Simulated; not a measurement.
TaAs, before and after

A trial structure of TaAs was built thus: sheets of the ZnAs type stacked in turn (P6_3/mmc, No. 194) (elements of the layers in order: TaAs (ZnAs type), TaAs (ZnAs type)). A sheet's type names the database crystal that the layer was cut from.

POSCAR.start

```
Ta As
1.0
     5.07249    0.00000    0.00000
    -2.53625    4.39291    0.00000
     0.00000    0.00000    7.56000
Ta As
2 2
Direct
  0.66667 0.33333 0.75000
  0.33333 0.66667 0.25000
  0.33333 0.66667 0.75000
  0.66667 0.33333 0.25000
```

The calculation used an electronic-structure code, DFT PBE+D3(BJ), scalar-relativistic, plane waves, PAW. Cutoff 420 eV, Gaussian smearing, Γ-centred meshes. Cell and atoms relax first on a coarse mesh and then on a finer one. In between, the cell is made exact in the group found at 0.06 Å. In metals the finer mesh still leaves noise of several meV/atom or more. The steps can't lower the symmetry of their start. No spin polarisation.

POSCAR.end

```
Ta As
1.0
     4.37706    0.00000    0.00000
    -2.18853    3.79065    0.00000
     0.00000    0.00000    5.12543
Ta As
2 2
Direct
  0.66667 0.33333 0.75000
  0.33333 0.66667 0.25000
  0.33333 0.66667 0.75000
  0.66667 0.33333 0.25000
```

The symmetry stays P6_3/mmc (No. 194). The volume per atom shrinks by 49.5 %, from 42.1 to 21.3 Å³. The shortest distance goes from 2.93 Å (Ta–As) to 2.53 Å (Ta–As). The ratio c/a of the conventional cell changes by a factor of 0.79. The energy falls by about 2.2 eV/atom (the start's value is from the coarse mesh).

For TaAs, the volume per atom is 21.26 Å³, the density is 9.99 g/cm³ and the formation energy is +0.17 eV/atom. The gap on the 12×12×10 mesh of the 4-atom cell is 0 eV (a metal).

The zero of energy is the elements' standard structures at the same level; no fitted shifts are applied. The separate elements lie lower, so it is unstable against them.

The last run used Gaussian smearing of 0.10 eV. These runs have no spin–orbit coupling, which can matter for Ta. A structure relaxed within its symmetry needn't be a true minimum. In all, the 4 runs took 2.1 min on 1 thread of Intel(R) Xeon(R) Platinum 8259CL CPU @ 2.50GHz (Skylake/Cascade Lake) (shared host).
